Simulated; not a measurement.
A sheet of InSbCl₂ under strain

A free-standing layer, 4 atoms in a cell of 4.788 × 4.788 Å at 120° (chair type), 5.48 Å between its outer nuclei, built from a prototype, its stability not tested in these runs. The program: PBE+D3(BJ), PAW, 420 eV, 9×9×1 mesh. It is strained by x per cent equally along both axes, atoms relaxed; y is the tensile stress along x per length. The small cell can't ripple, as a free sheet would under compression.

| x (%) | y (N/m) |
| --- | --- |
| -4.0 | -1.48 |
| -2.0 | -0.70 |
| 0.0 | -0.02 |
| 2.0 | 0.55 |
| 4.0 | 0.97 |
| 7.0 | ? |

**Question.** Fit y = c1 x + c2 x² to the other rows, give the stiffness, and predict the missing row.

**Answer.** Least squares on the rows shown. y = 0.3075 x − 0.01610 x². The stiffness C11 + C12 is 100 c1 = 31 N/m. At x = 7.0 the fit asked for gives 1.36 N/m. The run gave 1.48 N/m, so the fit is 0.12 N/m too low, 4.1 % of the span of the series, against an rms of 0.01 N/m on the fitted rows. The row lies outside the fitted range. With a term in x³ added, a fit to the same known rows predicts 1.23 N/m, further off still.

Wall times with 4 atoms in the input, where recorded: PBE+D3(BJ) cell relaxation, 88 s; PBE+D3(BJ) relaxation (5 runs), 2.4 to 3.7 min each. They ran on one thread (processor not recorded). This isn't a like-for-like benchmark. The program was a development build.
